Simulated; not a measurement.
**Energy ranking of La4LuF3 structures**

Method: DFT PBE, scalar-relativistic, plane waves, PAW. Settings: cutoff 420 eV, Γ-centred meshes spaced at most about 0.3 Å⁻¹, and about 0.25 Å⁻¹ or finer for metals (2π included), Gaussian smearing. No spin polarisation.

Formation energies are uncorrected and refer to the elements' standard structures at the same level (F₂ as a molecule).

Temperature and zero-point effects are left out. Only the structures computed here compete, so a lower one can exist. For metals, differences of a few meV/atom aren't resolved.

Invented guesses were relaxed alike, and ends that match in structure were merged. ΔE counts from the first row. Coordination counts F atoms around La and Lu (those within 1.25 times the shortest such distance or 1.15 times the sum of covalent radii; the shortest distance is added where it is long for a bond; a slash parts the counts of unlike sites).

```tsv
#	reached from	type and space group	atoms	Å³/atom	coordination	ΔE (meV/atom)	gap on mesh (eV)
1	Zn3CdO4 type (P3m1)	P3m1 (No. 156)	8	27.9	La 1 from 4.3 Å/3/4/5, Lu 3 from 4.6 Å	0	0.00
2	a cell proposed by chemical analogy	P-3m1 (No. 164)	8	24.1	La 3/6, Lu 2 from 4.5 Å	5	0.00
3	a cell proposed by chemical analogy	I4/mmm (No. 139)	8	26.1	La 1/4, Lu 4	16	0.00
4	random cell	P6/mmm (No. 191)	8	29.0	La 3, Lu 12 from 4.8 Å	138	0.00
```

The first two are tied within the noise. The first: Space group P3m1 (No. 156), trigonal, a = 3.989 Å, c = 16.196 Å. La on its first site is surrounded by 3 F at 2.37 Å and 1 Lu at 3.44 Å; La on its second site has 4 F at 2.51–2.57 Å and 9 La at 3.89–3.99 Å; La on its third site has 3 Lu at 3.57 Å, 9 La at 3.89–3.99 Å and 1 F at 4.27 Å; Lu has 4 La at 3.44–3.57 Å and 6 Lu at 3.99 Å; F on its first site is surrounded by 4 La at 2.51–2.62 Å and 3 F at 2.68 Å; 3 more sites not described. Its energy over the elements is −1.76 eV/atom. Whether it is stable depends on the other phases of the system, which aren't compared here. An observed structure of this formula, if there is one, may be missing.

```cif
data_structure
_symmetry_space_group_name_H-M 'P 1'
_symmetry_Int_Tables_number 1
_cell_length_a 3.9893
_cell_length_b 3.9893
_cell_length_c 16.1961
_cell_angle_alpha 90.000
_cell_angle_beta 90.000
_cell_angle_gamma 120.000
_cell_volume 223.22
loop_
_atom_site_label
_atom_site_type_symbol
_atom_site_fract_x
_atom_site_fract_y
_atom_site_fract_z
_atom_site_occupancy
La1 La 0.00000 0.00000 0.00923 1
La2 La 0.00000 0.00000 0.43464 1
La3 La 0.33333 0.66667 0.62850 1
La4 La 0.33333 0.66667 0.20231 1
Lu1 Lu 0.00000 0.00000 0.79684 1
F1 F 0.00000 0.00000 0.27965 1
F2 F 0.33333 0.66667 0.04408 1
F3 F 0.33333 0.66667 0.36476 1
```

The second: Space group P-3m1 (No. 164), trigonal, a = 3.892 Å, c = 14.682 Å. La on its first site is surrounded by 6 F at 2.61–2.70 Å; around La on its second site lie 3 F at 2.81 Å and 3 Lu at 3.62 Å; around Lu lie 6 La at 3.62 Å, 6 Lu at 3.89 Å and 2 F at 4.52 Å; F on a site of symmetry 3m has 3 La at 2.61 Å, 3 La at 2.81 Å, 1 F at 2.82 Å, 6 F at 3.89 Å and 1 Lu at 4.52 Å; 1 more site not described. Counting F atoms around La and Lu, the first has La 1 from 4.3 Å/3/4/5, Lu 3 from 4.6 Å and the second has La 3/6, Lu 2 from 4.5 Å. Cells relaxed within their symmetry can be saddle points.
